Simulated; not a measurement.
Settings compared: NiO

input.yaml:

```yaml
crystal:
  lattice:
    - [2.07937988, 2.07937988, 0.0]
    - [-2.07937988, 2.07937988, 0.0]
    - [0.0, 0.0, 4.15875977]
  atoms:
    - { symbol: Ni, position: [0.0, 0.0, 0.0], spin: 1.7 }
    - { symbol: Ni, position: [0.5, 0.5, 0.5], spin: 1.7 }
    - { symbol: O, position: [0.0, 0.0, 0.5], spin: 0.3 }
    - { symbol: O, position: [0.5, 0.5, 0.0], spin: 0.3 }
kpoints:
  mp_grid: { grid: [6, 6, 4], shift: [0, 0, 0] }
magnetization:
  spin_polarized: true
scf:
  occupations: { method: fermi_dirac, width: 0.0163 }
hamiltonian:
  pseudopotentials: { kind: paw }
  xc: r2scan
basis:
  ecutwfc: 500
output:
  forces: true
  stress: true
  eigenvalues: true
```

Run with:

```bash
dft run input.yaml --threads 1 --pin off --max-ram 2560MiB --backend cpu --events-out ev --progress --plain --runs-dir out
```

Origin of the cell: a known structure type with other elements, at an estimated volume, so it need not be a known compound.

Output of this run (shortened):

```
SCF iter   1: F=—  HF=-12821.898304 eV  Δρ=1.77e-1  dr2=1.79e1  dr2_τ=4.36e-2  dr2_m=7.98e-1  M=2.895 μB ∫|m|=2.897 μB
SCF iter   2: F=—  HF=-12822.153809 eV  Δρ=7.05e-2  dr2=3.33e0  dr2_τ=4.12e-2  dr2_m=2.00e-1  M=3.264 μB ∫|m|=3.297 μB  defer=177  κ⁻¹=1.0e0(r=1)
SCF iter   3: F=—  HF=-12823.995290 eV  Δρ=4.14e-2  dr2=5.03e-1  dr2_τ=6.54e-3  dr2_m=1.70e-1  M=3.506 μB ∫|m|=3.553 μB  defer=178  κ⁻¹=4.0e-2(r=2)
SCF iter   4: F=—  HF=-12825.556762 eV  Δρ=2.38e-2  dr2=2.53e-1  dr2_τ=3.54e-3  dr2_m=4.31e-2  M=3.822 μB ∫|m|=3.852 μB  defer=188  κ⁻¹=5.7e-3(r=3)
SCF iter   5: F=—  HF=-12826.246744 eV  Δρ=1.91e-2  dr2=1.84e-1  dr2_τ=1.79e-3  dr2_m=2.09e-2  M=4.000 μB ∫|m|=4.034 μB  defer=197
[… 8 lines left out …]
SCF iter  14: F=—  HF=-12826.864415 eV  Δρ=4.58e-5  dr2=1.15e-6  dr2_τ=1.73e-8  dr2_m=1.63e-8  M=4.000 μB ∫|m|=4.032 μB  defer=207  κ⁻¹=1.8e-6(r=8)
SCF iter  15: F=—  HF=-12826.864415 eV  Δρ=5.25e-5  dr2=8.88e-7  dr2_τ=9.84e-9  dr2_m=1.07e-7  M=4.000 μB ∫|m|=4.032 μB  defer=207  κ⁻¹=8.9e-7(r=8)
SCF iter  16: F=—  HF=-12826.864416 eV  Δρ=1.36e-5  dr2=4.27e-8  dr2_τ=1.81e-9  dr2_m=7.58e-9  M=4.000 μB ∫|m|=4.032 μB  defer=207  κ⁻¹=2.2e-6(r=8)
SCF iter  17: F=—  HF=-12826.864416 eV  Δρ=6.60e-6  dr2=1.69e-8  dr2_τ=2.63e-10  dr2_m=3.85e-10  M=4.000 μB ∫|m|=4.032 μB  defer=207  κ⁻¹=1.3e-6(r=8)
SCF iter  18: F=-12826.864416 eV  HF=-12826.864416 eV  Δρ=2.17e-6  dr2=1.86e-9  dr2_τ=8.10e-11  dr2_m=2.01e-11  M=4.000 μB ∫|m|=4.032 μB
SCF 1 converged in 18 iterations: F = -12826.864416 eV  dr2 = 1.86e-9
this state was not tested for a lower state beside it, because the mixer in use, unlike msr1, does not test its closes by its own steps (another_mixer; see scf.mixing.algorithm and scf.lower_state_search)
SCF converged after 18 iterations
Magnetization: 4.0000 μB (26.0000 up, 22.0000 down)
Absolute magnetization: 4.0287 μB (∫|ρ↑−ρ↓|, with the PAW one-centre terms)
Spin contamination: 0.0050 ħ² per cell (⟨S²⟩ above its minimum at these occupations)
Per-site moments (μB) at R_I (Å): [(1.666444, 0.857744), (1.666444, 0.857744), (0.286329, 0.857744), (0.286329, 0.857744)]
Free energy (F): -12826.864416 eV
Harris-Foulkes:  -12826.864416 eV  (|F-HF|=9.01e-9)
Internal energy: -12826.864416 eV  (E = F + TS)
E sigma→0 (E₀):  -12826.864416 eV
Fermi energy:    14.736423 eV
--- Per-component energies (eV) ---
  E_band       = -710.955345
  E_kinetic    = 904.181666
  E_local      = -7957.736965  (includes V_loc(G=0)·N_el)
  E_nonlocal   = 1393.384232
  E_hartree    = 3280.696390
  E_xc         = -300.143435
  E_vxc        = -436.619473  (∫ρ·V_xc dr)
  E_paw        = -3616.569871  (= ΣΔE_a)
  E_vpaw       = -1204.408815  (= ΣTr[D̂ρ^β])
  E_aug_tail   = 0.002084  (compensation charges beyond the density's cutoff)
  E_vtau       = 28.848973  (kinetic-family band-sum trace: ∫τ·v_τ [+ j·A + Jᵃ·Aᵃ] dr)
  E_ewald      = -6530.014499
  E_core_change = -0.664019  (= ΣΔE_core)
  E_smearing   = -0.000000  (= −TS)
[… 2 lines left out …]
--- Forces (eV/Å), atoms counted from 1 ---
  atom   1  Ni     0.000000    -0.000000     0.000000
  atom   2  Ni    -0.000000    -0.000000     0.000000
  atom   3  O      0.000000    -0.000000     0.000000
  atom   4  O      0.000000    -0.000000     0.000000
  max |Σ_I F_I| component: 0.0 eV/Å
--- Stress (GPa, compression-positive) ---
        4.884293       0.000000       0.000000
       -0.000000       4.884293       0.000000
        0.000000       0.000000       4.852516
  P = ⅓ Tr σ = 4.8737 GPa (48.737 kbar)
```

The same input was run again with these changes:

1. `scf.occupations.method` fermi_dirac → gaussian; `scf.occupations.width` 0.0163 → 0.2; `scf.algorithm` default → direct_min; `hamiltonian.xc` r2scan → lda
2. `basis.ecutwfc` 500 → "18.4 Ry"; `hamiltonian.hubbard` default → { sites: [{ species: Ni, l: d, u_eff: 6.0 }], double_counting: fll }; `scf.convergence.dr2_threshold` default → 0.0001
3. `kpoints.mp_grid.shift` [0, 0, 0] → [0.5, 0.5, 0.5]; `scf.mixing.preconditioner` default → kerker_dos; `scf.mixing.algorithm` default → msr1; `scf.mixing.beta` default → 0.9
4. `accuracy` default → 2.5; `scf.max_iter` default → 80

```
 run            end  SCF iterations  P (GPa)  max force component (eV/Å)  moment (μB)  ΔE(σ→0) (meV/atom)
base      converged              18     4.87                       0.000         4.00                   0
   1      converged              13   -18.40                       0.000         0.00                   –
   2      converged              17     0.03                       0.000         4.00                   –
   3      converged              12     4.82                       0.000         4.00               -1.58
   4  input refused               0        –                           –            –                   –
```

Energies are compared only where functional, datasets, charge and starting cell are the same.

Not properties of the system: run 1 (too coarse or loose: `scf.occupations.width` = 0.2), run 2 (too coarse or loose: `basis.ecutwfc` = "18.4 Ry", `scf.convergence.dr2_threshold` = 0.0001).

Caveats of the base run: one start, so the magnetic state may not be the lowest.

Run 1: a starting moment was lost; no moments, though an odd count or open d shells may carry them; the k mesh is coarse if the cell is a metal; wide smearing.
Run 2: the SCF threshold is loose for forces; the cutoff lies below the datasets' advice.

Time of the base run: 21 s on 1 thread of Arm Neoverse V2, with other jobs on the host, peak memory 0.44 GiB, from the program's own first density.
